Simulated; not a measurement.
The calculation used DFT PBE, scalar-relativistic, plane waves, PAW. All cells share a 420 eV cutoff and Γ-centred k meshes spaced at most about 0.3 Å⁻¹ (about 0.25 or finer for metals, 2π included). Spin is collinear.

All energies are static (0 K, no zero-point motion).

Problem. Which of these relaxed structures of Co3Si4Ru is the lowest in energy?
A.
(parallel moments up to 0.4 μB)
```cif
data_structure
_symmetry_space_group_name_H-M 'P4/mmm'
_symmetry_Int_Tables_number 123
_cell_length_a 5.5590
_cell_length_b 5.5590
_cell_length_c 2.9289
_cell_angle_alpha 90.000
_cell_angle_beta 90.000
_cell_angle_gamma 90.000
_cell_volume 90.51
loop_
_atom_site_label
_atom_site_type_symbol
_atom_site_symmetry_multiplicity
_atom_site_Wyckoff_symbol
_atom_site_fract_x
_atom_site_fract_y
_atom_site_fract_z
_atom_site_occupancy
Si1 Si 4 k 0.25919 0.25919 0.50000 1
Ru1 Ru 1 a 0.00000 0.00000 0.00000 1
Co1 Co 2 f 0.00000 0.50000 0.00000 1
Co2 Co 1 c 0.50000 0.50000 0.00000 1
```

B.
(parallel moments up to 0.5 μB)
```cif
data_structure
_symmetry_space_group_name_H-M 'P4/mmm'
_symmetry_Int_Tables_number 123
_cell_length_a 4.0210
_cell_length_b 4.0210
_cell_length_c 5.6207
_cell_angle_alpha 90.000
_cell_angle_beta 90.000
_cell_angle_gamma 90.000
_cell_volume 90.88
loop_
_atom_site_label
_atom_site_type_symbol
_atom_site_symmetry_multiplicity
_atom_site_Wyckoff_symbol
_atom_site_fract_x
_atom_site_fract_y
_atom_site_fract_z
_atom_site_occupancy
Si1 Si 4 i 0.00000 0.50000 0.23902 1
Co1 Co 1 a 0.00000 0.00000 0.00000 1
Co2 Co 1 c 0.50000 0.50000 0.00000 1
Co3 Co 1 d 0.50000 0.50000 0.50000 1
Ru1 Ru 1 b 0.00000 0.00000 0.50000 1
```

Solution. A. The other, B, lies 20 meV/atom higher. Forms: A P4/mmm; B P4/mmm. Counting Si atoms around Co and Ru (those within 1.25 times the shortest such distance or 1.15 times the sum of covalent radii, 1.27 where that leaves under three): A has Co 8, Ru 8; B has Co 8, Ru 8. Both come from invented guesses. The lowest form computed isn't among them: it has space group P4/mmm (No. 123), 11.3 Å³/atom and lies 11 meV/atom below the best shown.

For metals, differences of a few meV/atom aren't resolved. The magnetic state reached may not be the lowest. Cells relaxed within their symmetry can be saddle points. Some structure types and database cells were kept out of the candidates from the start, so a known form may be missing.
